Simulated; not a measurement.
GdMg2: settings compared

Input:

```yaml
crystal:
  lattice:
    - [-0.247381, 3.958284, 4.193269]
    - [4.093176, -0.311883, 4.257771]
    - [4.016484, 3.946093, -0.23519]
  atoms:
    - { symbol: Gd, position: [0.982051, 0.031462, 0.006013], spin: 7.2 }
    - { symbol: Gd, position: [0.219748, 0.256834, 0.266687], spin: 7.2 }
    - { symbol: Mg, position: [0.598038, 0.606914, 0.633348] }
    - { symbol: Mg, position: [0.114463, 0.642176, 0.630761] }
    - { symbol: Mg, position: [0.59762, 0.627253, 0.125459] }
    - { symbol: Mg, position: [0.62803, 0.128231, 0.62596] }
kpoints:
  mp_grid: { grid: [4, 4, 4], shift: [0.0, 0.0, 0.5] }
magnetization:
  spin_polarized: true
scf:
  occupations: { method: gaussian, width: 0.0878 }
hamiltonian:
  pseudopotentials: { kind: paw }
  xc: pbe
basis:
  ecutwfc: 420
output:
  forces: true
  stress: true
  eigenvalues: true
```

Launch command:

```bash
dft run input.yaml --threads 1 --pin off --max-ram 2560MiB --backend cpu --events-out ev --progress --plain --runs-dir out
```

Origin of the cell: a strained cell with displaced atoms, so it need not be a known compound.

Output of this run (shortened):

```
Pseudopotentials: kind: paw
Pseudopotential: Gd, paw, valence charge 18, recommended cutoff 420 eV (normal), Gd.paw
Pseudopotential: Mg, paw, valence charge 10, recommended cutoff 420 eV (normal), Mg.paw
Functional definition: PBE
  exchange = pbe_x(kappa = kappa, mu = beta*pi^2/3)
  correlation = pbe_c(beta = beta)
Crystal: 6 atoms, lattice volume = 148.623 Å³
Basis set: ecut = 420 eV, 2919 PW (Γ), exchange–correlation on 80×80×80 points (8 copies of the dense FFT grid, shifted against one another)
Bands: 55, of which v1, the nominal top of the filled ones, is band 38 counted from 1 (37 counted from 0)
Symmetry: 1 space group operations
Space group: P1 (ITA 1), of the structure as read, at distance tolerance 5.3e-5 Å
Magnetic group: BNS 1.1 (UNI 1), of the structure as read, at distance tolerance 5.3e-5 Å
[… 7 lines left out …]
Starting moments: Σ|m| = 14.4 μB on 2 of 6 sites
Functional: x = pbe(κ = 0.804, μ = 0.219515), c = pbe(β = 0.066725)
SCF iter   1: F=—  HF=-26359.492788 eV  Δρ=1.78e-2  dr2=6.72e-1  dr2_m=1.66e-1  M=14.432 μB ∫|m|=14.490 μB
SCF iter   2: F=—  HF=-26359.539870 eV  Δρ=1.55e-2  dr2=4.78e-1  dr2_m=1.17e-1  M=14.491 μB ∫|m|=14.555 μB
SCF iter   3: F=—  HF=-26359.737856 eV  Δρ=5.97e-3  dr2=5.22e-2  dr2_m=2.43e-2  M=14.770 μB ∫|m|=14.857 μB
SCF iter   4: F=—  HF=-26359.777787 eV  Δρ=2.11e-3  dr2=2.14e-2  dr2_m=1.43e-3  M=14.998 μB ∫|m|=15.103 μB  defer=74
SCF iter   5: F=—  HF=-26359.782116 eV  Δρ=6.64e-4  dr2=1.44e-3  dr2_m=3.34e-4  M=15.067 μB ∫|m|=15.179 μB  defer=74
[… 10 lines left out …]
SCF iter  16: F=—  HF=-26359.766841 eV  Δρ=8.21e-4  dr2=9.81e-4  dr2_m=4.48e-4  M=0.236 μB ∫|m|=14.789 μB  defer=359
SCF iter  17: F=—  HF=-26359.769743 eV  Δρ=2.62e-4  dr2=2.37e-4  dr2_m=5.75e-5  M=0.090 μB ∫|m|=14.809 μB  defer=359
SCF iter  18: F=—  HF=-26359.783458 eV  Δρ=1.01e-5  dr2=3.18e-7  dr2_m=4.70e-8  M=15.130 μB ∫|m|=15.259 μB  defer=74
SCF iter  19: F=—  HF=-26359.783458 eV  Δρ=4.41e-6  dr2=7.28e-8  dr2_m=1.31e-8  M=15.129 μB ∫|m|=15.259 μB  defer=74
SCF iter  20: F=-26359.783458 eV  HF=-26359.783459 eV  Δρ=4.02e-6  dr2=7.58e-8  dr2_m=7.35e-9  M=15.129 μB ∫|m|=15.259 μB
SCF 1 converged in 20 iterations: F = -26359.783458 eV  dr2 = 7.58e-8
SCF converged after 20 iterations
Magnetization: 15.1293 μB (45.5646 up, 30.4354 down)
Absolute magnetization: 15.2601 μB (∫|ρ↑−ρ↓|, with the PAW one-centre terms)
Spin contamination: 0.0678 ħ² per cell (⟨S²⟩ above its minimum at these occupations)
Per-site moments (μB) at R_I (Å): [(7.193909, 1.345913), (7.202672, 1.358672), (-0.011502, 1.117030), (0.006799, 1.117030), (-0.001339, 1.160787), (0.012940, 1.144139)]
Free energy (F): -26359.783458 eV
Harris-Foulkes:  -26359.783459 eV  (|F-HF|=8.91e-8)
Internal energy: -26359.761486 eV  (E = F + TS)
E sigma→0 (E₀):  -26359.772472 eV
Entropy (-TS):   -0.021973 eV (-3.662 meV/atom)
Fermi energy:    8.921001 eV
--- Per-component energies (eV) ---
  E_band       = -1463.509367
  E_kinetic    = 1106.223891
  E_local      = -10620.295699  (includes V_loc(G=0)·N_el)
  E_nonlocal   = 963.295240
  E_hartree    = 4029.056639
  E_xc         = -580.945953
  E_vxc        = -653.508409  (∫ρ·V_xc dr)
  E_paw        = -14067.749774  (= ΣΔE_a)
  E_vpaw       = -317.341061  (= ΣTr[D̂ρ^β])
  E_aug_tail   = -0.000012  (compensation charges beyond the density's cutoff)
  E_ewald      = -7189.345818
  E_smearing   = -0.021973  (= −TS)
  Σ components = -26359.783458   (vs F -26359.783458, Δ=0.00e0)
[… 2 lines left out …]
  atom   2  Gd    -0.144605     0.108825     0.223167
  atom   3  Mg     0.458165     0.373821     0.898260
  atom   4  Mg     0.033329    -0.371417    -0.567602
  atom   5  Mg     0.088746    -0.013681     0.259786
  atom   6  Mg    -0.115013    -0.168954    -0.565909
  max |Σ_I F_I| component: 2.20e-5 eV/Å
--- Stress (GPa, compression-positive) ---
        3.849721       1.759875       0.685999
        1.759875       4.414803       1.684708
        0.685999       1.684708       1.684357
  P = ⅓ Tr σ = 3.3163 GPa (33.163 kbar)
```

The same input was run again with these changes:

1. `accuracy` default → high; `basis.ecutrho_ratio` default → 8
2. `hamiltonian.xc` pbe → pbesol; `hamiltonian.pseudopotentials` { kind: paw } → { kind: nc }; `hamiltonian.hubbard` default → { sites: [{ species: Gd, l: f, u_eff: 4.0 }], double_counting: fll }
3. `hamiltonian.hubbard` default → { sites: [{ species: Gd, l: f, u_eff: 5.0 }], double_counting: fll }
4. `scf.convergence.dr2_threshold` default → 0.0; `scf.max_iter` default → 80

```tsv
run	end	SCF iterations	P (GPa)	max force component (eV/Å)	moment (μB)	ΔE(σ→0) (meV/atom)
base	converged	20	3.32	0.898	15.13	0
1	converged	26	3.32	0.898	15.13	0.00
2	input refused	0	–	–	–	–
3	converged	19	3.42	0.903	15.85	–
4	input refused	0	–	–	–	–
```

Energies are compared only where functional, datasets, charge and starting cell are the same.

Caveats of the base run: f shells without a U or exact exchange are poorly placed; no spin-orbit coupling, though heavy elements are present; one start, so the magnetic state may not be the lowest; the k mesh is coarse if the cell is a metal.

The base run took 2.1 min on 1 thread of Arm Neoverse V2, with other jobs on the host, peak memory 0.78 GiB, from the program's own first density.
